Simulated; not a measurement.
YbB6 with hamiltonian.pseudopotentials, magnetization, hamiltonian.xc changed

Computed with a plane-wave PAW code (scalar-relativistic, PAW set soft_2): PBEsol, no spin polarisation, 420 eV cutoff, k-mesh 8×8×8. These are the settings of the reference run.

Cell:

```
Yb B
1.0
     4.09695    0.00000    0.00000
     0.00000    4.09695    0.00000
     0.00000    0.00000    4.09695
Yb B
1 6
Direct
  0.00000 0.00000 0.00000
  0.20018 0.50000 0.50000
  0.79982 0.50000 0.50000
  0.50000 0.50000 0.20018
  0.50000 0.50000 0.79982
  0.50000 0.20018 0.50000
  0.50000 0.79982 0.50000
```

The reference run of this cell is solved again as a single point with these keys changed:

| key | reference run | changed run |
| --- | --- | --- |
| hamiltonian.pseudopotentials | not typed | {kind: paw_fr} |
| magnetization | not typed | {noncollinear: true, spin_orbit: true} |
| hamiltonian.xc | pbesol | lda |

How does the changed run end?



| quantity | reference run | changed run |
| --- | --- | --- |
| pressure (GPa) | 0.0 | -5.2 |
| largest force (eV/Å) | 0.00 | 0.13 |
| gap on the mesh (eV) | 0.02 | 0.03 |

The Hamiltonian isn't the same, so energies aren't compared. It took 13 iterations.

Caveats: the reference run: 4f shell without a U, which puts 4f levels too near the Fermi level; a single point, atoms not relaxed again.

Of two timed runs behind this (inputs of 7 atoms), the shorter took 2.4 s of wall time and the longer 3.5 s, on 8 threads of Intel Xeon 6975P-C (Granite Rapids). Among them: PBEsol cell relaxation, 2.4 s. Launch command: `dft run input.yaml --threads 8 --pin off --max-ram 14336MiB --backend cpu --events-out ev --progress --plain --runs-dir out`. The hosts were shared with other jobs. The program was a development build.
